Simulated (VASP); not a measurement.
Ga2AsN:

```
Ga N As
1.0
     0.00000   -2.56430   -2.56430
    -2.56430    0.00000   -2.56430
     2.56430    2.56430   -5.12859
Ga N As
2 1 1
Direct
  0.50000 0.50000 0.50000
  0.00000 0.00000 0.00000
  0.87500 0.87500 0.37500
  0.37500 0.37500 0.87500
```

The cell comes from a database or a generator and needn't be the stable form of this composition.

| Quantity | Value |
| --- | --- |
| Program | VASP 6.6.1 |
| Task | relaxation of cell and atoms |
| Functional | PBE |
| Potentials or basis | VASP PAW PBE potentials, release 64 (Ga_d, N, As) |
| Cutoff | 600 eV |
| k mesh | 8 × 8 × 8 |
| Occupations | gaussian, width 0.02 eV |
| Spin | no spin polarisation |

At the start: pressure 8.8 GPa; volume 16.86 Å³/atom.

Q: Where does the relaxation end?

A: Over 12 steps the energy falls by 289.0 meV/atom and the volume is 17.43 Å³/atom (+3.4 %); space group R3m (No. 160, to 0.05 Å).

The path:
| step | energy change (eV) | largest force (eV/Å) | pressure (GPa) | volume (Å³) |
| --- | --- | --- | --- | --- |
| 1 | 0.0000 | 4.3895 | 8.77 | 67.45 |
| 2 | -0.9203 | 1.1729 | -6.43 | 76.86 |
| 3 | -0.9252 | 1.4246 | -5.65 | 75.99 |
| 4 | -1.1099 | 0.5567 | -0.01 | 70.58 |
| 5 | -1.1130 | 0.3591 | -0.81 | 71.13 |
| 6 | -1.1440 | 0.3497 | 0.26 | 69.83 |
| 7 | -1.1465 | 0.3856 | 0.73 | 69.35 |
| 8 | -1.1557 | 0.0845 | -0.04 | 69.66 |
| 9 | -1.1557 | 0.0855 | -0.02 | 69.65 |
| 10 | -1.1560 | 0.0243 | 0.10 | 69.62 |
| 11 | -1.1560 | 0.0219 | 0.09 | 69.63 |
| 12 | -1.1561 | 0.0066 | -0.03 | 69.72 |

Final structure:
```
Ga N As
1.0
     0.00000   -2.56987   -2.56987
    -2.56987    0.00000   -2.56987
     2.66242    2.66242   -5.23229
Ga N As
2 1 1
Direct
  0.51354 0.51354 0.45938
  0.98334 0.98334 0.04998
  0.87586 0.87586 0.37243
  0.37726 0.37726 0.86821
```

Run time: the PBE cell relaxation behind this (4 atoms in its input) took 12 min of wall time on one MPI rank of AMD EPYC 9R45 (Zen 5). The command was `mpirun -np 1 vasp_std > vasp.out`. The host was shared with other jobs.
